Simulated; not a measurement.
Method: DFT PBE, scalar-relativistic, plane waves, PAW. Cutoff 420 eV, Γ-centred meshes of about 0.25 Å⁻¹ or finer for metals and 0.3 Å⁻¹ for insulators (2π included), Gaussian smearing. No spin polarisation.

All energies are static (0 K, no zero-point motion).

Compare these two cells of MoW₇, each relaxed at this level.

A.

Space group P4/mmm (No. 123). a = 3.184 Å, b = 3.184 Å, c = 12.701 Å, α = 90.00°, β = 90.00°, γ = 90.00°
| atom | site | symmetry | x | y | z |
| --- | --- | --- | --- | --- | --- |
| Mo | 1a | 4/mmm | 0.0000 | 0.0000 | 0.0000 |
| W | 2h | 4mm | 0.5000 | 0.5000 | 0.8756 |
| W | 2g | 4mm | 0.0000 | 0.0000 | 0.7505 |
| W | 2h | 4mm | 0.5000 | 0.5000 | 0.3749 |
| W | 1b | 4/mmm | 0.0000 | 0.0000 | 0.5000 |

B.

Space group P4/mmm (No. 123). a = 6.363 Å, b = 6.363 Å, c = 3.180 Å, α = 90.00°, β = 90.00°, γ = 90.00°
```tsv
atom	site	symmetry	x	y	z
Mo	1a	4/mmm	0.0000	0.0000	0.0000
W	4k	m.2m	0.7505	0.2495	0.5000
W	1c	4/mmm	0.5000	0.5000	0.0000
W	2f	mmm.	0.0000	0.5000	0.0000
```

**Question.** Which arrangement of the elements on these sites is preferred, and by what margin?

**Answer.** They are level within the accuracy (under 1 meV/atom apart). The two share one framework of sites and differ in which element sits where. A has Mo and W ordered on bcc sites, space group P4/mmm (No. 123), 16.1 Å³/atom and no gap on its mesh; B has Mo and W ordered on bcc sites, space group P4/mmm (No. 123), 16.1 Å³/atom and no gap. Counting all near atoms (those within 1.25 times the shortest distance at each site; a plus sign parts nearer from farther groups), A and B both have Mo 8+6, W 8+6. In A, Mo has 8 W at 2.75 Å, 2 W at 3.17 Å and 4 Mo at 3.18 Å; around W on a site of symmetry 4mm lie 4 Mo at 2.75 Å, 4 W at 2.76 Å and 6 W at 3.16–3.18 Å; around W on a second site of symmetry 4mm lie 8 W at 2.76 Å, 1 Mo at 3.17 Å and 5 W at 3.18 Å; 2 more sites not described. In B, around Mo lie 8 W at 2.75 Å, 2 Mo at 3.18 Å and 4 W at 3.18 Å; around W on a site of symmetry m2m lie 2 Mo at 2.75 Å, 6 W at 2.75–2.76 Å and 6 W at 3.18–3.19 Å; W on a site of symmetry 4/mmm is surrounded by 8 W at 2.76 Å and 6 W at 3.18 Å; 1 more site not described. Both come from trial cells of a structure search.

For metals, differences of a few meV/atom aren't resolved. Spin–orbit coupling, which can matter for W, is left out. Trial moments fell under 0.15 μB along the way in P4/mmm; another start might hold them. Cells relaxed within their symmetry can be saddle points.

Wall-clock times with 8 atoms in the input, where recorded: PBE single point (2 runs), 74 to 88 s each; PBE cell relaxation (2 runs), 4.6 to 6.4 min each. They ran on one thread of AMD EPYC 7R43 (Zen 3). Launch command: `dft run input.yaml --threads 1 --pin off --max-ram 2560MiB --backend cpu --events-out ev --progress --plain --runs-dir out`. The times give a sense of scale, and aren't a controlled comparison. The hosts were shared, and the program was a development build.
